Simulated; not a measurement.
Notes on a calculation: WC-type LaN

The computed numbers are results of PBE, scalar-relativistic (no spin polarisation) in a plane-wave PAW code at 420 eV, 12×12×10 k-mesh, Gaussian smearing of 0.05 eV; PAW files: the program's generated set soft_2.

This is a trial structure; measured cells of the compound in the Crystallography Open Database are in space group Fm-3m (rock salt).

The first cell:

```
CELL_PARAMETERS angstrom
3.42882 0.00000 0.00000
-1.71441 2.96945 0.00000
0.00000 0.00000 3.34636
ATOMIC_POSITIONS crystal
La 0.00000 0.00000 0.00000
N 0.66667 0.33333 0.50000
```

The runs in order:

| run | level | k-mesh | kind | V (Å³/atom) | P (GPa) | E − E(final) (meV/atom) | gap on the mesh (eV) |
| --- | --- | --- | --- | --- | --- | --- | --- |
| 1 | PBE | 12×12×10 | cell and atoms relaxed | 17.89 | 0.0 | 0.0 | metal |

Cell and atoms are those of this level's equilibrium.

The final structure (symmetry read at 0.01 Å). It takes space group P-6m2 (No. 187, hexagonal). The conventional cell has a = 3.567 Å, b = 3.567 Å, c = 3.248 Å, α = 90.00°, β = 90.00°, γ = 120.00°. Around La (site symmetry -6m2) lie 6 N at 2.62 Å. Around N (site symmetry -6m2) lie 6 La at 2.62 Å. (Neighbours are counted to 15 % beyond the shortest distance.)

```json
{"atom": "La", "site": "1a", "symmetry": "-6m2", "x": "0.0000", "y": "0.0000", "z": "0.0000"}
{"atom": "N", "site": "1f", "symmetry": "-6m2", "x": "0.6667", "y": "0.3333", "z": "0.5000"}
```

- At the final geometry the gap, band path included, is zero (metallic).
- The equation of state gives B0 = 110 GPa and B0′ = 4.0.
- Against the elements' standard states, run alike and uncorrected, the formation energy is -1.02 eV/atom.
- The runs in the table took roughly 0.7 core-minutes.

**Why it comes out so.**

Formal charges La³⁺, N³⁻ balance and leave closed shells on every ion, yet the run finds no gap: the anions' valence bands overlap the cations' empty bands by 0.3 eV on the mesh. Semilocal functionals make gaps too small, by up to about 1 eV in such compounds, so the real crystal may have a narrow gap or be a semimetal.

Bader charges against formal ones: La +1.69 (+3), N −1.69 (−3). The cations give up 56 % of the formal charge; Bader charges stay under formal ones because the anions' density reaches into the cations' basins, the more so the higher the formal charge and the softer the anion.

Spin–orbit coupling, which matters for such heavy elements, is left out.

Hardware for the timed run behind this: 2 threads of Arm Neoverse V2. The host was shared, and the program was a development build.
